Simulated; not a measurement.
Method: DFT PBE, scalar-relativistic, plane waves, PAW. All cells share a 420 eV cutoff and Γ-centred k meshes spaced about 0.3 Å⁻¹ or finer (0.25 for metals, 2π included). No spin polarisation in the final relaxations.

Temperature and zero-point effects are left out. All come from trial cells, and lower structures may exist.

Question: Which of these relaxed structures of TaW2N4 is the lowest in energy?
A.

```
CELL_PARAMETERS angstrom
-2.12593 2.12593 4.17954
2.12593 -2.12593 4.17954
2.12593 2.12593 -4.17954
ATOMIC_POSITIONS crystal
Ta 0.00000 0.00000 0.00000
W 0.25000 0.75000 0.50000
W 0.75000 0.25000 0.50000
N 0.73945 0.73945 0.00000
N 0.26055 0.26055 0.00000
N 0.00000 0.50000 0.50000
N 0.50000 0.00000 0.50000
```

B.

```
CELL_PARAMETERS angstrom
3.01180 -4.15211 0.00000
3.01180 4.15211 0.00000
0.00000 0.00000 3.07476
ATOMIC_POSITIONS crystal
Ta 0.00000 0.00000 0.00000
W 0.00000 0.50000 0.50000
W 0.50000 0.00000 0.50000
N 0.24426 0.24426 0.50000
N 0.75574 0.75574 0.50000
N 0.73843 0.26157 0.00000
N 0.26157 0.73843 0.00000
```

C.

```
CELL_PARAMETERS angstrom
0.00000 4.34715 4.34715
4.34715 0.00000 4.34715
4.34715 4.34715 0.00000
ATOMIC_POSITIONS crystal
Ta 0.50000 0.50000 0.50000
Ta 0.75000 0.75000 0.75000
W 0.62500 0.12500 0.12500
W 0.12500 0.62500 0.12500
W 0.12500 0.12500 0.62500
W 0.12500 0.12500 0.12500
N 0.37101 0.88697 0.37101
N 0.37101 0.37101 0.88697
N 0.88697 0.37101 0.37101
N 0.37101 0.37101 0.37101
N 0.87899 0.87899 0.87899
N 0.36303 0.87899 0.87899
N 0.87899 0.87899 0.36303
N 0.87899 0.36303 0.87899
```

D.

```
CELL_PARAMETERS angstrom
5.64401 -1.49306 0.00000
5.64401 1.49306 0.00000
-2.05554 0.00000 4.68070
ATOMIC_POSITIONS crystal
Ta 0.00000 0.00000 0.00000
W 0.72989 0.72989 0.69254
W 0.27011 0.27011 0.30746
N 0.11304 0.11304 0.43964
N 0.88696 0.88696 0.56036
N 0.36313 0.36313 0.00661
N 0.63687 0.63687 0.99339
```

Answer: D. It has space group C2/m (No. 12); the next, A, with space group I4/mmm (No. 139), lies 23 meV/atom higher. Counting N atoms around Ta and W (those within 1.25 times the shortest such distance or 1.15 times the sum of covalent radii, 1.27 where that leaves under three), the lowest and the next both have Ta 6, W 6.

Spin–orbit coupling, which can matter for Ta and W, is left out. With atoms moved at random, I4/mmm (by 36 meV/atom) fell into a lower structure. Without a clear test, and held by symmetry: C2/m, Cmmm and Fd-3m. Some candidate types were left out of the draw beforehand, so a known form may be missing.

Cost: 8 of the runs behind this (PBE cell relaxation; inputs of 7 to 14 atoms) took 15 s to 3.6 min of wall time each (median 49 s), on one thread of Intel Xeon Platinum 8259CL (Skylake/Cascade Lake). Launch command: `dft run input.yaml --threads 1 --pin off --max-ram 2560MiB --backend cpu --events-out ev --progress --plain --runs-dir out`. The hosts were shared, and the program was a development build.
